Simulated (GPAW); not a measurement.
Runs of GPAW 26.7.0 on EuN. The structure is cubic, space group Fm-3m (No. 225). Conventional cell: a = 5.014 Å, b = 5.014 Å, c = 5.014 Å, α = 90.00°, β = 90.00°, γ = 90.00°. Eu (site symmetry m-3m) is surrounded by 6 N at 2.51 Å. N (site symmetry m-3m) is surrounded by 6 Eu at 2.51 Å. The cell comes from a database or a generator and needn't be the stable form of this composition.

| level | spin | U | fixed moment (μB) | gap on the mesh (eV) | pressure (GPa) | moment (μB) |
| --- | --- | --- | --- | --- | --- | --- |
| PBE+U | collinear, ferromagnetic start | Eu f U = 6 eV | 6.0 | - | 6.5 | 6.00 |
| r2SCAN+U | collinear, random start | Eu f U = 7 eV | -7.14 | - | 7.3 | 7.14 |
| PBE+U | collinear, ferromagnetic start | Eu f U = 6 eV | - | none | 6.5 | 6.00 |
| r2SCAN+U | off | Eu f U = 7 eV | - | (c) | (b) | - |
| PBE+U | collinear, ferromagnetic start | Eu f U = 2.5 eV | - | none | 2.0 | 6.00 |
| r2SCAN+U | collinear, ferromagnetic start | Eu f U = 1.5 eV | - | none | 1.0 | 6.00 |
| r2SCAN+U | collinear, ferromagnetic start | Eu f U = 7 eV | - | none | 7.9 | 6.00 |
| PBE+U | off | Eu f U = 6 eV | - | (a) | -4.1 | - |

Alike in all rows: task single point from a typed occupation; potentials or basis GPAW PAW data sets (gpaw-data 1.2.1), pw; cell as given; k mesh 7 × 7 × 7; cutoff (eV) 600; smearing gaussian 0.05 eV.

Q: Estimate the missing entries.

A: (a) 0.52; (b) -5.6; (c) 0.82.

Caveats: the cutoff is short for stress and forces, so pressures can be off by a GPa or more; one-centre terms of the f shell are cut off; spin-orbit coupling is left out, which moves the levels of the heavy elements; a cell with one magnetic atom can't hold antiferromagnetic order, which such compounds often take (some runs); the PAW data sets were made with another functional, which shifts forces and pressure a little (some runs); the total moment is fixed, so each spin has its own Fermi level (some runs); an odd mesh through Γ misses points on the zone boundary, where band edges often lie (some runs).

A k mesh can miss the band edges, and the runs leave out spin-orbit coupling on Eu.

A gap of «none» marks a metal or a gap under the smearing width.

Timing: 8 timed runs behind this (inputs of 2 atoms) took 15 s to 2.1 min of wall time each (median 49 s), on one thread of various Intel Xeon processors. The hosts were shared with other jobs, which can slow a run.
